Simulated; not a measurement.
## LuIO single point

Input file of the program:

```yaml
crystal:
  lattice:
    - [8.19303662, 0.00062755, -0.04546991]
    - [0.00031377, 3.99952214, -0.04056188]
    - [-0.05414323, -0.09659788, 9.35304314]
  atoms:
    - { symbol: Lu, position: [0.362682, 0.743067, 0.399484] }
    - { symbol: Lu, position: [0.867644, 0.788497, 0.369824] }
    - { symbol: Lu, position: [0.134293, 0.265273, 0.60743] }
    - { symbol: Lu, position: [0.630212, 0.256874, 0.61577] }
    - { symbol: I, position: [0.129484, 0.321035, 0.171106] }
    - { symbol: I, position: [0.62934, 0.2619, 0.161496] }
    - { symbol: I, position: [0.356896, 0.792881, 0.820109] }
    - { symbol: I, position: [0.88265, 0.755964, 0.822015] }
    - { symbol: O, position: [0.378133, 0.191729, 0.505258] }
    - { symbol: O, position: [0.891336, 0.234857, 0.483365] }
    - { symbol: O, position: [0.130166, 0.746401, 0.458472] }
    - { symbol: O, position: [0.609195, 0.732715, 0.512643] }
kpoints:
  mp_grid: { grid: [3, 5, 2], shift: [0.5, 0.5, 0.0] }
magnetization:
  spin_polarized: false
scf:
  occupations: { method: gaussian, width: 0.1799 }
  lower_state_search: "off"
  max_iter: 200
hamiltonian:
  pseudopotentials: { kind: paw }
  xc: r2scan
basis:
  ecutwfc: 500
  fft_grid_basis: typed
output:
  forces: true
  stress: true
  eigenvalues: true
  populations: true
  elf: true
  write_potential: true
  volumetric_format: npy
  dos:
    e_range: [-12, 8]
    de: 0.05
    projected: { site_lists: { I: [I], Lu: [Lu], O: [O] } }
checkpoint:
  read: saved_state
```

The saved state is an earlier solution for the same cell, perhaps on another mesh. 

Excerpt of what it printed:

```
SCF iter   1: F=-91383.3367 eV  Δρ=1.35e-3  dr2=2.21e-3  dr2_τ=5.92e-4
SCF iter   2: F=-91383.3376 eV  Δρ=7.16e-4  dr2=7.35e-4  dr2_τ=2.80e-4
SCF iter   3: F=-91383.3377 eV  Δρ=2.45e-4  dr2=1.84e-4  dr2_τ=2.61e-5
SCF iter   4: F=-91383.3377 eV  Δρ=1.07e-4  dr2=2.57e-5  dr2_τ=3.87e-6
SCF iter   5: F=-91383.3378 eV  Δρ=6.30e-5  dr2=7.70e-6  dr2_τ=2.12e-6
SCF iter   6: F=-91383.3378 eV  Δρ=2.20e-5  dr2=1.20e-6  dr2_τ=1.72e-7
SCF iter   7: F=-91383.3378 eV  Δρ=8.45e-6  dr2=1.89e-7  dr2_τ=2.23e-8
SCF iter   8: F=-91383.3378 eV  Δρ=3.27e-6  dr2=2.70e-8  dr2_τ=4.67e-9
Free energy (F): -91383.3378 eV
Harris-Foulkes:  -91383.3378 eV  (|F-HF|=5.70e-8)
Internal energy: -91383.3378 eV  (E = F + TS)
E sigma→0 (E₀):  -91383.3378 eV
Fermi energy:    9.5291 eV
--- Per-component energies (eV) ---
  E_band       = -1953.0059
  E_kinetic    = 3120.9516
  E_local      = -46845.7920  (includes V_loc(G=0)·N_el)
  E_nonlocal   = 2108.0028
  E_hartree    = 21043.3877
  E_xc         = -1634.9202
  E_vxc        = -2148.9750  (∫ρ·V_xc dr)
  E_paw        = -49525.4600  (= ΣΔE_a)
  E_vpaw       = -397.5397  (= ΣTr[D̂ρ^β])
  E_aug_tail   = 0.0040  (compensation charges beyond the density's cutoff)
  E_vtau       = 123.5665  (kinetic-family band-sum trace: ∫τ·v_τ [+ j·A + Jᵃ·Aᵃ] dr)
  E_ewald      = -19652.3863
  E_core_change = 2.8745  (= ΣΔE_core)
  E_smearing   =  0.0000  (= −TS)
--- Forces (eV/Å), atoms counted from 1 ---
  atom   1  Lu     2.0270    -1.3055    -1.8584
  atom   2  Lu     0.4856    -1.2506     0.2269
  atom   3  Lu    -0.5957    -0.3747    -1.4489
  atom   4  Lu    -0.0813    -0.4392    -0.9550
  atom   5  I     -0.0610    -0.1958    -0.0250
  atom   6  I      0.1496    -0.1048     0.8108
  atom   7  I      0.0425    -0.1443    -0.4479
  atom   8  I     -0.1474    -0.0685    -0.7599
  atom   9  O     -0.3735     2.8454     0.8258
  atom  10  O     -0.8887     0.9748     1.0488
  atom  11  O     -1.8907    -0.1091     2.8423
  atom  12  O      1.3337     0.1724    -0.2595
--- Stress (GPa, compression-positive) ---
       -7.0706       0.1065      -1.4998
        0.1065      -5.4573       1.2072
       -1.4998       1.2072      -3.8056
  P = ⅓ Tr σ = -5.4445 GPa (-54.445 kbar)
--- Löwdin populations: 12 sites ---
  site symbol       q [e]
     0     Lu     24.0030
     1     Lu     23.9424
     2     Lu     23.9480
     3     Lu     23.9146
     4      I     17.2867
     5      I     17.2916
     6      I     17.2092
     7      I     17.2325
     8      O      6.6777
     9      O      6.7107
    10      O      6.6732
    11      O      6.7232
  spilling = 0.0020 (of n_electrons = 192.0000)
```

Total energies depend on the potentials used, so only differences within one code and one set of settings carry meaning.

Origin: a known structure type with other elements, at an estimated volume, so it need not be a known compound. Caveats: atoms or cell far from equilibrium; wide smearing.

Run time: the run behind this (12 atoms in its input) took 2.3 min on one thread (processor not recorded). The program was a development build.
